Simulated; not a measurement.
Level of theory: DFT PBE, scalar-relativistic, plane waves, PAW, and for the lanthanide a 4f-in-core norm-conserving potential. All cells share a 660 eV cutoff and Γ-centred k meshes spaced about 0.3 Å⁻¹ or finer (0.25 for metals, 2π included). No spin polarisation.

These relaxed cells of PrInBr4 both derive from the fluorite structure, more or less distorted, and differ in how Pr and In are arranged on its sites.

Cell 1.

Space group R-3m:H (No. 166). a = 5.325 Å, b = 5.325 Å, c = 26.259 Å, α = 90.00°, β = 90.00°, γ = 120.00°
```json
{"atom": "Pr", "site": "3b", "symmetry": "-3m", "x": "0.6667", "y": "0.3333", "z": "0.8333"}
{"atom": "In", "site": "3a", "symmetry": "-3m", "x": "0.0000", "y": "0.0000", "z": "0.0000"}
{"atom": "Br", "site": "6c", "symmetry": "3m", "x": "0.6667", "y": "0.3333", "z": "0.7221"}
{"atom": "Br", "site": "6c", "symmetry": "3m", "x": "0.0000", "y": "0.0000", "z": "0.8607"}
```

Cell 2.

Space group P4/mmm (No. 123). a = 5.140 Å, b = 5.140 Å, c = 7.919 Å, α = 90.00°, β = 90.00°, γ = 90.00°
```
atom  site  symmetry       x       y       z
  Pr    1a     4/mmm  0.0000  0.0000  0.0000
  In    1d     4/mmm  0.5000  0.5000  0.5000
  Br    4i      2mm. 0.5000  0.0000  0.7794
```

Question: Which of the two orders is favoured, and by what margin per atom?

Answer: Cell 1 (R-3m) is lower; cell 2 (P4/mmm) lies 12 meV/atom higher. Cell 1, 35.8 Å³/atom, gap 2.88 eV on its mesh: around Pr lie 2 Br at 2.92 Å and 6 Br at 3.16 Å; In is surrounded by 6 Br at 3.40 Å and 2 Br at 3.66 Å; around Br on its first site lie 1 Pr at 2.92 Å, 3 In at 3.40 Å and 3 Br at 3.78 Å; around Br on its second site lie 3 Pr at 3.16 Å, 3 Br at 3.39 Å, 1 In at 3.66 Å and 3 Br at 3.78 Å. Cell 2, 34.9 Å³/atom, gap 2.19 eV on its mesh: Pr is surrounded by 8 Br at 3.11 Å; In has 8 Br at 3.39 Å; Br is surrounded by 2 Pr at 3.11 Å, 2 In at 3.39 Å and 5 Br at 3.49–3.63 Å. Another cell of the search lies lower still, by 12 meV/atom.

Kohn–Sham gaps at this level usually fall short of measured ones. Cells relaxed within their symmetry can be saddle points. Other orderings may lie lower.

The lanthanide is trivalent by construction, without f bands, f moments or other valences.

Cost: 3 of the runs behind this (PBE cell relaxation; inputs of 6 atoms) took 1.7 to 3.1 min of wall time each, on one thread of Arm Neoverse V2. Launch command: `dft run input.yaml --threads 1 --pin off --max-ram 2816MiB --backend cpu --events-out ev --progress --plain --runs-dir out`. The hosts were shared with other jobs. The program was a development build.
